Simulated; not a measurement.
The system is TiAs.

```
Ti As
1.0
     3.58633    0.00000    0.00000
     0.00000    3.58633    0.00000
     0.00000    0.00000    2.80932
Ti As
1 1
Direct
  0.00000 0.00000 0.00000
  0.50000 0.50000 0.00000
```

The cell was built by a generator and needn't be a form met in nature.

Program: an electronic-structure code. Alike in all runs: potentials or basis built-in PAW; cell as given; cutoff (eV) 420.

Q: Order these runs on this cell by their pressure, lowest first.
A. level PBE; spin off; k mesh 8 × 8 × 9; smearing gaussian 0.03 eV
B. level LDA; spin off; k mesh 8 × 8 × 9; smearing fermi-dirac 0.05 eV; points for each segment of the path 14
C. level PBEsol; spin SOC, no magnetisation; k mesh 6 × 6 × 7; smearing fermi-dirac 0.05 eV; points for each segment of the path 14
D. level RPBE; spin off; k mesh 8 × 8 × 9; smearing fermi-dirac 0.05 eV; points for each segment of the path 14
E. level BLYP; spin off; k mesh 8 × 8 × 9; smearing fermi-dirac 0.05 eV; points for each segment of the path 14

A: B (-2.6 GPa), C (0.2 GPa), A (5.0 GPa), D (7.6 GPa), E (10.5 GPa).

Caveats: the PAW data sets come from PBE, with cores solved anew for the run's functional, which leaves a small shift of forces and pressure (some runs); the potentials were made for another functional, which shifts forces and pressure (some runs).

Not every run made on this cell is shown here.

Wall times with 2 atoms in the input: PBE single point, 1.2 s; RPBE band structure, 2 s; BLYP band structure, 2.2 s; LDA band structure, 3.9 s; PBEsol band structure with spin-orbit coupling, 15 s. They ran on 2 threads of Arm Neoverse V1 or Arm Neoverse V2. This isn't a like-for-like benchmark. The hosts were shared, so the times are rough. The program was a development build.
